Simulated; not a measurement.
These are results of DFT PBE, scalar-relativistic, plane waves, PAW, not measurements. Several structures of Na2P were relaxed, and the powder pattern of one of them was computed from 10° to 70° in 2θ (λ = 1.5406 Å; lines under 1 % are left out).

Cu Kα1 powder pattern (kinematic, no thermal factors).
2θ (°) (relative intensity): 19.74 (5), 33.41 (76), 38.27 (100), 39.11 (2), 47.98 (26), 56.64 (2), 61.91 (5), 62.97 (40)

Question: Which structure gives it?
A. Space group Fd-3m (No. 227), cubic, a = 12.534 Å. Na has 2 P at 2.71 Å; around P lie 4 Na at 2.71 Å.
B. Space group I4/mcm (No. 140), tetragonal, a = 6.896 Å, c = 6.195 Å. Around Na lie 4 P at 2.92 Å, 2 Na at 3.22 Å and 4 Na at 3.50 Å; P has 8 Na at 2.92 Å and 2 P at 3.10 Å.
C. Space group I4/mmm (No. 139), tetragonal, a = 3.790 Å, c = 8.986 Å. Na is surrounded by 1 Na at 2.79 Å, 5 P at 3.02–3.10 Å and 4 Na at 3.17 Å; around P lie 10 Na at 3.02–3.10 Å and 4 P at 3.79 Å.

Answer: C. Its strongest line, at 2θ = 38.27°, has d = λ/(2 sin θ) = 2.350 Å and is the (1 0 3) reflection of the conventional I4/mmm cell with a = 3.790 Å, c = 8.986 Å. The others have their strongest lines at 12.2° (A); 39.1° (B).

The cells needn't be stable.
